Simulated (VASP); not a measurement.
A run of VASP 6.6.1 is set up as follows.

Contents of INCAR:

```
SYSTEM = NaH2
  ALGO = Normal
  EDIFF = 1E-6
  ENCUT = 520
  GGA = PE
  ISIF = 2
  ISMEAR = 0
  LASPH = .True.
  LCHARG = .False.
  LREAL = .False.
  LWAVE = .False.
  NBANDS = 18
  NELM = 100
  PREC = Accurate
  SIGMA = 0.1
```

File KPOINTS:

```
k-points
0
Gamma
  6 6 4
  0 0 0
```

POSCAR

```
NaH2
1.0
    4.2875009312      0.0000000000      0.0000000000
   -2.1437504656      3.7130847252      0.0000000000
    0.0000000000      0.0000000000      6.9499716516
Na H
2 4
Direct
    0.6666666667      0.3333333333      0.2806899492
    0.6666666667      0.3333333333      0.7193100508
    0.0000000000      0.0000000000      0.9467775119
    0.6666666667      0.3333333333      0.0000000000
    0.0000000000      0.0000000000      0.0532224881
    0.0000000000      0.0000000000      0.5000000000
```

Potentials or basis: VASP PAW PBE potentials, release 64 (Na_pv, H).

Run with:

```console
$ cat potpaw_PBE.64/Na_pv/POTCAR potpaw_PBE.64/H/POTCAR > POTCAR
$ mpirun -np 1 vasp_std > vasp.out
```

Task: What does it give for the pressure?

Result: -0.1 GPa.

Task: Predict the largest force.

Result: 0.007 eV/Å.

Task: What does it give for the band gap on the k mesh?

Result: 1.47 eV, direct.

Forces on the atoms (eV/Å):
```
Na   0.000  0.000 -0.005
Na   0.000  0.000  0.005
H    0.000  0.000 -0.007
H    0.000  0.000  0.000
H    0.000  0.000  0.007
H    0.000  0.000  0.000
```

A k mesh can miss the band edges.

Time and hardware: the PBE single point behind this (6 atoms in its input) needed 14 s of wall time on one MPI rank of Intel Xeon 6975P-C (Granite Rapids). The host was shared with other jobs, which can slow a run.
